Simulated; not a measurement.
# Two states of Eu₄Si₂Se₇

```
CELL_PARAMETERS angstrom
6.72975 -0.00991 -0.03621
-0.01003 6.91695 0.07725
-2.72760 0.09528 8.11153
ATOMIC_POSITIONS crystal
Eu 0.78675 0.25063 0.45367
Eu 0.21734 0.74199 0.54884
Se 0.99836 0.00202 0.23493
Se 0.99551 0.49444 0.76100
Se 0.01058 0.00655 0.76507
Se 0.99855 0.50140 0.23722
Se 0.41394 0.24929 0.13341
Se 0.58372 0.75028 0.86383
Eu 0.72186 0.25411 0.92468
Eu 0.27414 0.74925 0.07994
Se 0.61886 0.75483 0.43907
Si 0.22068 0.25068 0.29570
Si 0.78351 0.75118 0.70330
```

Single point with PBE. Cutoff 420 eV, PAW datasets, 3×3×3 (shifted by 0.5, 0.5, 0.5 steps) k mesh, fermi-dirac filling (width 0.0302 eV).

State A: Eu1 up, Eu2 up, Eu9 up, Eu10 down (collinear spin). State B: Eu1 up, Eu2 up, Eu9 up, Eu10 up (collinear spin).

Task: Which state is lower, and how do they differ?

Result: State B is lower by 1.1 meV an atom at zero smearing.

| state | free energy (meV/atom) | largest moment in a small sphere (μB) | net moment (μB/cell) | gap on mesh (eV) | pressure (GPa) | largest force (eV/Å) |
| --- | --- | --- | --- | --- | --- | --- |
| A | 1.1 | 6.89 | 14.00 | 0.44 | 1.9 | 2.87 |
| B | 0.0 | 6.89 | 28.00 | 0.40 | 1.8 | 2.87 |

Origin: a cell with a point defect, so it need not be a known compound. Caveats: an odd or shifted mesh can miss the band edges, so this level's true gap may be smaller; atoms or cell far from equilibrium; f shells without a U or exact exchange are poorly placed.

Run times: two timed runs behind this (inputs of 13 atoms) took 1.7 min of wall time each, on 2 threads (processor not recorded). Launch command: `dft run input.yaml --threads 2 --pin off --max-ram 5120MiB --backend cpu --events-out ev --progress --plain --runs-dir out`. The program was a development build.
